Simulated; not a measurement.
## Notes on NaCu

```
CELL_PARAMETERS angstrom
3.24348 -0.00004 0.00598
-0.00004 3.25563 0.00331
0.00598 0.00331 3.25060
ATOMIC_POSITIONS crystal
Cu 0.91041 0.90081 0.01732
Na 0.49739 0.48619 0.63906
```

The numbers come from plane-wave PAW DFT: PBE, no spin polarisation, 420 eV, 6×6×6 Γ-centred k points, fermi-dirac occupations (width 0.1 eV). Nothing was relaxed.

(1) Which element gives electrons and which takes them?

(2) What is the formation energy?

(3) Which atom feels the largest force, and which way?

(4) Describe some of the short contacts.

(5) Is there a gap?

(6) What does the stress say?

Origin: a cell with some sites substituted, so it need not be a known compound. Caveats: the k mesh is coarse if the cell is a metal; atoms or cell far from equilibrium.

Results:

(1) Bader charges in e: Na +0.70, Cu -0.70. In the mean Na gives up most and Cu takes most.

(2) 0.69 eV an atom against the elements' usual phases (free molecules for gases, crystals otherwise, with no correction for O₂ or N₂), so at this geometry it isn't bound against them. Relaxing would lower it.

(3) The largest is on Na2 (and as large on other atoms): 2.12 eV/Å, components (-1.14, -1.14, -1.38). It makes 172° with the line to a nearest neighbour, Cu1 at 2.27 Å, pointing away from it.

(4) Cu–Na at 2.27 Å: least valence density 0.22 e/Å³ and ELF 0.05 there. Both are smooth PAW fields, read partly inside the augmentation spheres.

(5) It is a metal, with about 0.46 states/eV a cell as the mean within 0.25 eV of the Fermi level, mostly Cu s (44 %) and Na s (31 %).

(6) The pressure is 10.0 GPa (compression positive), so with the atoms held at these fractions the cell would first expand; the forces are large, so a full relaxation may end otherwise. The principal stresses 5.2, 7.7, 17.2 GPa differ, so its shape would change too.

Cost: the run behind this (2 atoms in its input) needed 18 s on 2 threads (processor not recorded). Launch command: `dft run input.yaml --threads 2 --pin off --max-ram 2560MiB --backend cpu --events-out ev --progress --plain --runs-dir out`. The program was a development build.
